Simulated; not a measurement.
Theory: DFT PBE, scalar-relativistic, plane waves, PAW. All cells share a 420 eV cutoff and Γ-centred k meshes spaced at most about 0.3 Å⁻¹ (about 0.25 or finer for metals, 2π included). No spin polarisation.

Temperature and zero-point effects are left out.

Question: Order these relaxed structures of Sb3Se2 by energy, lowest first, with the energy over the lowest of them.
A. Space group P4mm (No. 99), tetragonal, a = 5.479 Å, c = 5.915 Å. Around Sb on a site of symmetry 4mm lie 2 Se at 2.93–2.98 Å and 4 Sb at 3.16 Å; around Sb on a site of symmetry 2mm lie 2 Se at 2.83 Å, 2 Se at 3.08 Å and 2 Sb at 3.16 Å; around Se on its first site lie 4 Sb at 2.83 Å; Se on its second site has 6 Sb at 2.93–3.08 Å.
B. Space group R-3m (No. 166), trigonal, a = 4.223 Å, c = 26.796 Å. Around Sb on a site of symmetry 3m lie 3 Se at 2.90 Å and 3 Sb at 3.08 Å; Sb on a site of symmetry -3m is surrounded by 6 Sb at 3.08 Å; Se is surrounded by 3 Sb at 2.90 Å and 3 Se at 3.17 Å.
C. Space group R-3m (No. 166), trigonal, a = 4.134 Å, c = 28.949 Å. Sb on a site of symmetry 3m is surrounded by 3 Sb at 2.90 Å and 3 Se at 3.35 Å; around Sb on a site of symmetry -3m lie 6 Se at 2.90 Å; Se is surrounded by 3 Sb at 2.90 Å and 3 Sb at 3.35 Å.
D. Space group R-3m (No. 166), trigonal, a = 4.252 Å, c = 52.375 Å. Around Sb on its first site lie 3 Se at 2.98 Å and 3 Sb at 3.04 Å; Sb on its second site has 3 Se at 2.95 Å and 3 Sb at 3.04 Å; Sb on its third site has 3 Sb at 2.98 Å and 3 Se at 3.10 Å; around Se on its first site lie 6 Sb at 2.98–3.10 Å; 1 more site not described.

Answer: C (0 meV/atom), B (100 meV/atom), D (133 meV/atom), A (174 meV/atom). Forms: C anti-tetradymite type, R-3m; B R-3m; D R-3m; A P4mm. Counting Se atoms around Sb (those within 1.25 times the shortest such distance or 1.15 times the sum of covalent radii, 1.27 where that leaves under three; the shortest distance is added where it exceeds 1.18 times the sum of covalent radii; a slash parts the counts of unlike sites): C has Sb 3 from 3.3 Å/6; B has Sb 3/6 from 4.2 Å; D has Sb 3/3 from 3.1 Å; A has Sb 2/4. C holds Sb–Sb nets (shortest 2.90 Å); D holds Sb–Sb nets (shortest 2.98 Å) (bonds between like non-metal atoms; other contacts aren't counted). All come from invented guesses.

These runs have no spin–orbit coupling, which can matter for Sb. In R-3m at 28.6 Å³/atom, R-3m at 27.6 Å³/atom, P4mm an odd number of electrons in the primitive cell allows no gap without spin; a larger cell or a magnetic state could open one. Cells relaxed within their symmetry can be saddle points. Some structure types and database cells were kept out of the candidates from the start, so a known form may be missing.
